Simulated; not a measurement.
Level of theory: DFT PBE, scalar-relativistic, plane waves, PAW. Cutoff 420 eV, Γ-centred meshes of about 0.25 Å⁻¹ or finer for metals and 0.3 Å⁻¹ for insulators (2π included), Gaussian smearing. No spin polarisation.

All energies are static (0 K, no zero-point motion).

Compare these two cells of ZnCdSe₄S₂, each relaxed at this level.

A.

```xyz
8
Lattice="4.1313 0.0000 0.0000 -2.0656 3.5778 0.0000 0.0000 0.0000 12.7291" Properties=species:S:1:pos:R:3 pbc="T T T"
Zn    0.0000    2.3852    3.2677
Cd    0.0000    0.0000    0.0448
Se    2.0656    1.1926   11.5756
Se    0.0000    0.0000    8.2039
Se    0.0000    2.3852    9.5402
Se    2.0656    1.1926    6.7150
S     0.0000    2.3852    5.6354
S     0.0000    0.0000    2.6243
```

B.

```xyz
8
Lattice="7.0476 0.0000 0.0000 0.0000 7.0476 0.0000 0.0000 0.0000 4.7353" Properties=species:S:1:pos:R:3 pbc="T T T"
Zn    0.0000    0.0000    0.0000
Cd    3.5238    3.5238    0.0000
Se    1.2464    4.8951    0.6485
Se    5.8011    2.1525    0.6485
Se    2.1525    1.2464    4.0868
Se    4.8951    5.8011    4.0868
S     0.0000    3.5238    4.1175
S     3.5238    0.0000    0.6178
```

Question: Which would you expect to be lower, and how large is the difference?

Answer: B is lower, by 35 meV/atom. A has space group P3m1 (No. 156), 23.5 Å³/atom and no gap on its mesh; B has space group P-4 (No. 81), 29.4 Å³/atom and a gap of 0.57 eV. In A, Zn has 4 S at 2.37–2.47 Å; Cd has 1 S at 2.58 Å and 3 Se at 2.67 Å; around Se on its first site lie 3 Cd at 2.67 Å and 3 Se at 3.14 Å; S on its first site is surrounded by 1 Zn at 2.37 Å and 3 Se at 2.62 Å; 4 more sites not described. In B, Zn is surrounded by 4 Se at 2.57 Å; Cd is surrounded by 4 Se at 2.74 Å and 4 S at 3.58 Å; Se is surrounded by 1 S at 2.24 Å, 1 Zn at 2.57 Å and 1 Cd at 2.74 Å; S has 2 Se at 2.24 Å, 2 Se at 3.13 Å, 2 Cd at 3.58 Å and 2 Zn at 3.58 Å. Both come from trial cells of a structure search, whose lowest cell (Pm, 27.4 Å³/atom) lies 38 meV/atom below the lower of the two.

No dispersion correction is applied, so the spacing and binding between layers, chains or molecules are poorly described (P3m1, P-4), and this can change margins and order among such cells. Kohn–Sham gaps at this level usually fall short of measured ones. With atoms moved at random, B came back. A had no clear such test and can be a saddle point. Some structure types and database cells were kept out of the candidates from the start, so a known form may be missing.

Timing: 3 of the runs behind this (PBE cell relaxation; inputs of 8 atoms) took 1.7 to 27 min of wall time each, on 1 to 4 threads of Arm Neoverse N1. Launch command of the longest: `dft run input.yaml --threads 1 --pin off --max-ram 2560MiB --backend cpu --events-out ev --progress --plain --runs-dir out`. The hosts were shared with other jobs. The program was a development build.
